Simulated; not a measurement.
## CsLuSe$_{2}$: relaxation

input.yaml:

```yaml
crystal:
  lattice:
    - [4.202117, 0.0, 0.0]
    - [-2.101059, 3.639145, 0.0]
    - [0.0, -2.426093, 8.009941]
  atoms:
    - { symbol: Se, position: [0.23179, 0.46358, 0.69537] }
    - { symbol: Se, position: [0.76821, 0.53642, 0.30463] }
    - { symbol: Lu, position: [0.5, 0.0, 0.5] }
    - { symbol: Cs, position: [0.0, 0.0, 0.0] }
  symmetry: { tolerance: 0.0003 }
kpoints:
  mp_grid: { grid: [6, 6, 6], shift: [0, 0, 0] }
magnetization:
  noncollinear: true
  spin_orbit: true
scf:
  occupations: { method: gaussian, width: 0.0387 }
  lower_state_search: "off"
hamiltonian:
  pseudopotentials: { kind: paw_fr }
  xc: r2scan
basis:
  ecutwfc: 500
  fft_grid_basis: typed
relax:
  max_steps: 80
  cell: { p_target: 0.0 }
output:
  forces: true
  stress: true
  eigenvalues: true
  bader: true
  populations: true
  elf: true
  write_potential: true
  volumetric_format: npy
  dos:
    e_range: [-12, 8]
    de: 0.05
    projected: { site_lists: { Cs: [Cs], Lu: [Lu], Se: [Se] } }
    method: { smearing: { sigma: 0.1, scheme: gaussian } }
  write_density: true
checkpoint:
  read: saved_state
```

Launch command:

```bash
dft run input.yaml --threads 2 --pin off --max-ram 3584MiB --backend cpu --events-out ev --progress --plain --runs-dir out
```

Origin of the cell: a known structure type with other elements, at an estimated volume, so it need not be a known compound.

The saved state is a converged single point of the same cell.

Steps («new basis» is an SCF on plane waves selected anew at the same cell):

| step | ΔF (meV/atom) | max force component (eV/Å) | P (GPa) | volume (Å³) | SCF iterations | step was |
| --- | --- | --- | --- | --- | --- | --- |
| 1 | 0.0 | 0.801 | 0.04 | 122.49 | 7 | accepted |
| 2 | -7.0 | 0.860 | 1.80 | 123.67 | 9 | accepted |
| 3 | -29.8 | 0.031 | -0.01 | 124.76 | 8 | accepted |
| 4 | -29.9 | 0.004 | 0.00 | 124.80 | 7 | accepted |
| 5 | -29.9 | 0.004 | 0.01 | 124.80 | 7 | new basis |

Step 1, with forces in eV/Å:

```xyz
4
Lattice="4.202 0.000 0.000 -2.101 3.639 0.000 0.000 -2.426 8.010" Properties=species:S:1:pos:R:3:forces:R:3 pbc="T T T" step=1
Se    0.000    0.000    5.570    0.000    0.000   -0.801
Se    2.101    1.213    2.440    0.000    0.000    0.801
Lu    2.101   -1.213    4.005    0.000    0.000    0.000
Cs    0.000    0.000    0.000    0.000    0.000    0.000
```

Step 2, with forces in eV/Å:

```xyz
4
Lattice="4.170 0.000 0.000 -2.085 3.611 0.000 0.000 -2.407 8.214" Properties=species:S:1:pos:R:3:forces:R:3 pbc="T T T" step=2
Se    0.000    0.000    5.510    0.000    0.000    0.860
Se    2.085    1.204    2.704    0.000    0.000   -0.860
Lu    2.085   -1.204    4.107    0.000    0.000    0.000
Cs    0.000    0.000    0.000    0.000    0.000    0.000
```

Step 3, with forces in eV/Å:

```xyz
4
Lattice="4.163 0.000 0.000 -2.081 3.605 0.000 0.000 -2.403 8.314" Properties=species:S:1:pos:R:3:forces:R:3 pbc="T T T" step=3
Se    0.000    0.000    5.676    0.000    0.000   -0.031
Se    2.081    1.202    2.638    0.000    0.000    0.031
Lu    2.081   -1.202    4.157    0.000    0.000    0.000
Cs    0.000    0.000    0.000    0.000    0.000    0.000
```

Step 5, with forces in eV/Å:

```xyz
4
Lattice="4.158 0.000 0.000 -2.079 3.601 0.000 0.000 -2.401 8.335" Properties=species:S:1:pos:R:3:forces:R:3 pbc="T T T" step=5
Se    0.000    0.000    5.687    0.000    0.000   -0.004
Se    2.079    1.200    2.648    0.000    0.000    0.004
Lu    2.079   -1.200    4.168    0.000    0.000    0.000
Cs    0.000    0.000    0.000    0.000    0.000    0.000
```

```
Free energy lowered by  : 29.9 meV/atom
Volume change           : 1.89 %
Final pressure          : 0.01 GPa
Relaxation steps listed : 5
Gap on the mesh         : 2.01 eV
```

Caveats: the relaxation held the start's symmetry, so the end may be a saddle point.

It ran for 7.2 min on 2 threads of Arm Neoverse V2 (shared host), peak memory 1.6 GiB, from a saved density.
